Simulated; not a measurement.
A relaxed cell of SrHgI₃ is given with its symmetry left out. The cell was found from a structure generator's guess, not taken from experiment.

All numbers below come from an electronic-structure code, DFT PBE, scalar-relativistic, plane waves, PAW. Cutoff 420 eV, Γ-centred mesh, Gaussian smearing, no spin polarisation.

```
Sr Hg I
1.0
     9.83133    0.00000    0.00000
    -4.91567    8.51418    0.00000
     0.00000    0.00000    5.17002
Sr Hg I
2 2 6
Direct
  0.33333 0.66667 0.75000
  0.66667 0.33333 0.25000
  0.00000 0.00000 0.00000
  0.00000 0.00000 0.50000
  0.79983 0.59965 0.75000
  0.40035 0.20017 0.75000
  0.79983 0.20017 0.75000
  0.20017 0.40035 0.25000
  0.59965 0.79983 0.25000
  0.20017 0.79983 0.25000
```

Energies over the elements count from the elements' standard structures at the same level, with no fitted energy shifts. The references include crystalline Hg.

Task: What space group does it have?

Result: P6_3/mmc (No. 194). Conventional cell: a = 9.831 Å, c = 5.170 Å. Sr is surrounded by 6 I at 3.44 Å; Hg is surrounded by 2 Hg at 2.59 Å and 6 I at 3.65 Å; I is surrounded by 2 Sr at 3.44 Å, 2 Hg at 3.65 Å, 2 I at 3.93 Å and 4 I at 4.28 Å.

Task: What is its formation energy per atom?

Result: −0.90 eV/atom. A negative formation energy is needed for stability but isn't enough: competing phases decide.

Task: Is it a metal?

Result: Yes, bands cross the Fermi level on the 6×6×8 mesh.

Task: From what recipe could a structure generator have reached it?

Result: One such recipe: perovskite family, AX3 layers stacked AB, next cell at A (P6_3/mmc, No. 194). Other recipes can lead to the same cell.

The last run used a 6×6×8 mesh (in the run's order of axes) for its 10-atom cell and Gaussian smearing of 0.10 eV. Spin–orbit coupling, which can matter for Hg and I, is left out. The reference form of I is held partly by dispersion forces, which this level lacks. A structure relaxed within its symmetry needn't be a true minimum.

Wall time of the runs with 10 atoms in the input, where recorded: PBE single point, 21 s; PBE cell relaxation (2 runs), 5.7 to 11 min each. They ran on one thread of Arm Neoverse V1. Launch command: `dft run input.yaml --threads 1 --pin off --max-ram 2560MiB --backend cpu --events-out ev --progress --plain --runs-dir out`. The times give a sense of scale, and aren't a controlled comparison. The hosts were shared with other jobs. The program was a development build.
